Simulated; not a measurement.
# NaFeAs: the cost of one run

Method: DFT PBE, scalar-relativistic, plane waves, PAW.

These runs use a low cutoff (300 eV) and a coarse mesh on purpose, to show what cheap settings give: their numbers aren't properties of the material.

2 further runs of the same task are left out: 2 set aside as unsound or not needed.

### Step 1. The starting structure

It takes space group P4/nmm (No. 129, tetragonal). The conventional cell has a = 3.947 Å, b = 3.947 Å, c = 6.991 Å, α = 90.00°, β = 90.00°, γ = 90.00°. Na (site symmetry 4mm) is surrounded by 5 As at 2.98 to 3.11 Å and 4 Fe at 3.16 Å. Fe (site symmetry -4m2) has 4 As at 2.43 Å and 4 Fe at 2.79 Å as nearest neighbours. Around As (site symmetry 4mm) lie 4 Fe at 2.43 Å and 5 Na at 2.98 to 3.11 Å.

Structure file:

```
CELL_PARAMETERS angstrom
3.94729 0.00000 0.00000
0.00000 3.94729 0.00000
0.00000 0.00000 6.99112
ATOMIC_POSITIONS crystal
Na 0.50000 0.00000 0.64673
Na 0.00000 0.50000 0.35327
Fe 0.00000 0.00000 0.00000
Fe 0.50000 0.50000 0.00000
As 0.50000 0.00000 0.20234
As 0.00000 0.50000 0.79766
```

Starting moments: Fe 2.50 μB.

### Step 2. First run, at the start cell

Input file input.yaml:

```yaml
crystal:
  lattice:
    - [3.94729, 0.0, 0.0]
    - [0.0, 3.94729, 0.0]
    - [0.0, 0.0, 6.99112]
  atoms:
    - { symbol: Na, position: [0.5, 0.0, 0.64673] }
    - { symbol: Na, position: [0.0, 0.5, 0.35327] }
    - { symbol: Fe, position: [0.0, 0.0, 0.0], spin: 2.5 }
    - { symbol: Fe, position: [0.5, 0.5, 0.0], spin: 2.5 }
    - { symbol: As, position: [0.5, 0.0, 0.20234] }
    - { symbol: As, position: [0.0, 0.5, 0.79766] }
basis:
  ecutwfc: 300
  ecutrho_ratio: 4
kpoints:
  mp_grid: { grid: [4, 4, 4] }
hamiltonian:
  xc: pbe
scf:
  occupations: { method: gaussian, width: 0.05 }
output:
  forces: true
  stress: true
  eigenvalues: true
  populations: true
magnetization:
  spin_polarized: true
relax:
  f_tol: 0.01
  max_steps: 60
  cell: { stress_tol: 0.04 }
```

Launch:

```console
> dft run input.yaml --threads 2 --pin off --max-ram 5120MiB --backend cpu --events-out ev --progress --plain --runs-dir out
```

What time and memory should one allow on 2 threads of Intel Xeon Platinum 8375C at 2.90GHz (Ice Lake), shared host?

About 4.9 min, with a peak of 0.49 GiB.
